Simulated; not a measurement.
The elements of this relaxed trial crystal are hidden behind letters.

```
lattice vectors (Å)
   3.3601    0.0000    0.0000
   0.0000    5.6763    0.0000
   0.0000    0.0000    4.7701
fractional positions
X 0.5000 0.2497 0.6650
X 0.5000 0.7503 0.6650
X 0.0000 0.0000 0.3357
Z 0.5000 0.2437 0.1583
Z 0.5000 0.7563 0.1583
Z 0.0000 0.0000 0.8405
Z 0.0000 0.5000 0.8398
Q 0.0000 0.5000 0.3374
```

Level of theory: DFT PBE, scalar-relativistic, plane waves, PAW. Settings of the last relaxation (8-atom cell): 420 eV, 12×8×8 k points, Gaussian smearing of 0.10 eV, collinear spin.

| Quantity | Value |
| --- | --- |
| Space group | Pmm2 (No. 25) |
| Conventional cell | a = 3.360 Å, b = 5.676 Å, c = 4.770 Å |
| Volume per atom | 11.37 Å³ |
| Density | 6.35 g/cm³ |
| Energy over the elements | −0.43 eV/atom |
| Gap on the 12×8×8 mesh of the 8-atom cell | 0 eV (a metal) |
| Net moment per atom | 0.04 μB |

Energies are uncorrected and count from the elements' standard states at the same level.

Problem. X is a d-block element of period 4, Z is a p-block element of period 3 and Q is a d-block element of period 4. Which elements are they?

Solution. X = Co, Z = Si, Q = Ni, so the formula is Co3Si4Ni. Density times volume gives a mean mass of 6.35 × 11.37/1.6605 = 43.5 u per atom, and this set has 43.5 u. Co on a site of symmetry m is surrounded by 6 Si at 2.35–2.42 Å, 2 Ni at 2.70 Å and 4 Co at 2.70–2.84 Å; Si on a site of symmetry m is surrounded by 4 Co at 2.33–2.42 Å, 2 Ni at 2.38 Å and 6 Si at 2.65–2.91 Å; Ni is surrounded by 6 Si at 2.37–2.40 Å and 6 Co at 2.70–2.84 Å; 3 more sites not described. Other sets within the hints have nearly the same mass, so mass alone doesn't settle it; this one was computed.

Another magnetic order may lie lower. Symmetry constrained the relaxation, so the result can be a saddle point.

Wall time of the runs with 8 atoms in the input, where recorded: PBE single point, 73 s; PBE cell relaxation (2 runs), 4.8 to 19 min each. They ran on 4 threads of AMD EPYC (Zen 3). Launch command: `dft run input.yaml --threads 4 --pin off --max-ram 8192MiB --backend cpu --events-out ev --progress --plain --runs-dir out`. Each time covers all that its run computed. The hosts were shared, and the program was a development build.
